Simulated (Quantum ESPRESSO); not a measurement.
The system is TiS.

```
Ti S
1.0
     4.04532    0.00000    0.00000
    -2.02266    3.50335    0.00000
     0.00000    0.00000    5.63819
Ti S
2 2
Direct
  0.00000 0.00000 0.00000
  0.00000 0.00000 0.50000
  0.33333 0.66667 0.25000
  0.66667 0.33333 0.75000
```

The cell comes from a database or a generator and needn't be the stable form of this composition.

Base run:

| Property | Result |
| --- | --- |
| Program | Quantum ESPRESSO 7.5 |
| Functional | LDA |
| Potentials or basis | GBRV 1.5 LDA |
| Cutoff | 612 eV |
| Density cutoff | 4898 eV |
| k mesh | 5 × 5 × 4 |
| Occupations | gaussian, width 0.05 eV |
| Spin | collinear spin, antiferromagnetic start |
| Starting moments | [2.0, -2.0, 0.0, 0.0] μB |
| Hubbard terms | Ti d U = 5 eV |

Its results: band gap on the k mesh none (metal or under the smearing width); pressure -10.1 GPa; net moment 0.00 μB per cell; site moments Ti +1.48, -1.48; S -0.00 μB.

Problem. The run is repeated on the same cell with these changes: hubbard terms from Ti d U = 5 eV to Ti d U = 6 eV. What comes out?

Solution. Band gap on the k mesh none (metal or under the smearing width); pressure -8.5 GPa; net moment 0.00 μB per cell; site moments Ti +1.53, -1.53; S -0.00 μB.

Cost: of two timed runs behind this (LDA+U single point; inputs of 4 atoms), the shorter needed 56 s of wall time and the longer 62 s, on 2 MPI ranks of Arm Neoverse V2. Launch command of the longer: `OMP_NUM_THREADS=1 mpirun -n 2 pw.x -nk 2 -in pw.in > pw.out`. The hosts were shared, so the times are rough.
